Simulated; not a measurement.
A relaxed cell of Ta₂Al₃Sn is given with its symmetry left out. The cell was found from a structure generator's guess, not taken from experiment.

Level of theory: DFT PBE, scalar-relativistic, plane waves, PAW. Cutoff 420 eV, Γ-centred mesh, Gaussian smearing, no spin polarisation.

```
Ta Al Sn
1.0
     5.00327    0.00000    0.00000
    -2.50163    4.33296    0.00000
     0.00000    0.00000    5.58998
Ta Al Sn
2 3 1
Direct
  0.33333 0.66667 0.50000
  0.66667 0.33333 0.50000
  0.33333 0.66667 0.00000
  0.66667 0.33333 0.00000
  0.00000 0.00000 0.00000
  0.00000 0.00000 0.50000
```

The zero of energy is the elements' standard structures at the same level; no fitted shifts are applied. The references include grey tin.

Q: Find its symmetry and describe it.

A: P6/mmm (No. 191). Conventional cell: a = 5.003 Å, c = 5.590 Å. Around Ta lie 2 Al at 2.79 Å, 3 Sn at 2.89 Å and 3 Ta at 2.89 Å; Al on a site of symmetry -6m2 is surrounded by 2 Ta at 2.79 Å and 6 Al at 2.89 Å; around Al on a site of symmetry 6/mmm lie 2 Sn at 2.79 Å and 6 Al at 2.89 Å; Sn is surrounded by 2 Al at 2.79 Å and 6 Ta at 2.89 Å.

Q: How far does it lie from the elements in energy?

A: +0.51 eV/atom. The separate elements lie lower, so it is unstable against them.

Q: Is it a metal?

A: Yes, bands cross the Fermi level on the 12×12×8 mesh.

The last run used a 12×12×8 mesh (in the run's order of axes) for its 6-atom cell and Gaussian smearing of 0.10 eV. Spin–orbit coupling, which can matter for Ta, is left out. A structure relaxed within its symmetry needn't be a true minimum. Another cell of Ta2Al3Sn relaxed alike, in Amm2, lies 0.58 eV/atom lower, so this cell isn't the stable form at this level.

Wall-clock times with 6 atoms in the input, where recorded: PBE single point, 4 s; PBE cell relaxation (4 runs), 25 s to 3.6 min each. They ran on one thread of Intel Xeon Platinum 8259CL (Skylake/Cascade Lake). Launch command: `dft run input.yaml --threads 1 --pin off --max-ram 2560MiB --backend cpu --events-out ev --progress --plain --runs-dir out`. The times give a sense of scale, and aren't a controlled comparison. The hosts were shared with other jobs. The program was a development build.
